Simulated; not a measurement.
**Relaxation of LaIr2Si2 (ThCr2Si2-type structure), step by step**

Level of theory: DFT, PBE, scalar-relativistic, no spin polarisation; plane waves to 420 eV with PAW datasets, 10×10×10 k-mesh, Gaussian smearing of 0.05 eV; PAW files: the program's generated set soft_2.

The start was a prototype's sites filled with these elements; the Crystallography Open Database holds the compound in this structure.

```yaml
crystal:
  lattice:
    - [-2.023115074, 2.023115074, 5.2981577928]
    - [2.023115074, -2.023115074, 5.2981577928]
    - [2.023115074, 2.023115074, -5.2981577928]
  atoms:
    - { symbol: La, position: [0.0, 0.0, 0.0] }
    - { symbol: Ir, position: [0.75, 0.25, 0.5] }
    - { symbol: Ir, position: [0.25, 0.75, 0.5] }
    - { symbol: Si, position: [0.374, 0.374, 0.0] }
    - { symbol: Si, position: [0.626, 0.626, 0.0] }
basis:
  ecutwfc: 420
  ecutrho_ratio: 4
kpoints:
  mp_grid: { grid: [10, 10, 10] }
hamiltonian:
  xc: pbe
scf:
  occupations: { method: gaussian, width: 0.05 }
output:
  forces: true
  stress: true
  eigenvalues: true
relax:
  f_tol: 0.01
  max_steps: 60
  cell: { stress_tol: 0.04 }
```

Launched as:
```sh
dft run input.yaml --threads 4 --pin off --max-ram 8192MiB --backend cpu --events-out ev --progress --plain --runs-dir out
```

Positions (Å) and forces (eV/Å) at the first step:

```xyz
5
Lattice="-2.023 2.023 5.298 2.023 -2.023 5.298 2.023 2.023 -5.298" Properties=species:S:1:pos:R:3:forces:R:3 pbc="T T T"
La    0.000    0.000    0.000    0.000    0.000    0.000
Ir    0.000    2.023    2.649    0.000    0.000    0.000
Ir    2.023    0.000    2.649    0.000    0.000    0.000
Si    0.000    0.000    3.963    0.000    0.000   -0.332
Si    0.000    0.000    6.633    0.000    0.000    0.332
```

Problem. Where does the relaxation end?

Solution. After 6 further evaluations the energy is 22.6 meV/atom lower and the largest force component 0.000 eV/Å; space group I4/mmm.
```xyz
5
Lattice="-2.071 2.071 5.184 2.071 -2.071 5.184 2.071 2.071 -5.184" Properties=species:S:1:pos:R:3 pbc="T T T"
La    0.000    0.000    0.000
Ir    0.000    2.071    2.592
Ir    2.071    0.000    2.592
Si    0.000    0.000    3.861
Si    0.000    0.000    6.507
```

The course:

| step | E − E(end) (meV/atom) | largest force component (eV/Å) | P (GPa) | a (Å) | b (Å) | c (Å) | accepted |
| --- | --- | --- | --- | --- | --- | --- | --- |
| 1 | 22.57 | 0.332 | 4.81 | 6.021 | 6.021 | 6.021 | yes |
| 2 | 29.06 | 0.699 | -4.04 | 5.921 | 5.921 | 5.921 | no |
| 3 | 0.42 | 0.097 | -0.19 | 5.973 | 5.973 | 5.973 | yes |
| 4 | 0.20 | 0.067 | 0.10 | 5.961 | 5.961 | 5.961 | yes |
| 5 | 0.12 | 0.014 | 0.10 | 5.954 | 5.954 | 5.954 | yes |
| 6 | 0.12 | 0.000 | 0.01 | 5.954 | 5.954 | 5.954 | yes |
| 7 | 0.00 | 0.000 | 0.01 | 5.954 | 5.954 | 5.954 | yes |

Late in the path the plane-wave basis is renewed for the changed cell, which shifts energy and pressure at the same geometry (Pulay error), so rows before the renewal hold an offset.

Step 2 in full:

```xyz
5
Lattice="-2.122 2.122 5.105 2.122 -2.122 5.105 2.122 2.122 -5.105" Properties=species:S:1:pos:R:3:forces:R:3 pbc="T T T"
La    0.000    0.000    0.000    0.000    0.000    0.000
Ir    0.000    2.122    2.552    0.000    0.000    0.000
Ir    2.122    0.000    2.552    0.000    0.000    0.000
Si    0.000    0.000    3.751    0.000    0.000    0.699
Si    0.000    0.000    6.458    0.000    0.000   -0.699
```

Run time: 83 s on 4 threads of AMD EPYC (Zen 3), on a shared host, peak memory 0.62 GiB.

Scalar-relativistic only: spin–orbit splittings of the heavy atoms' levels are missing. The cell is a metal with an odd number of electrons, and spin polarisation wasn't tried.
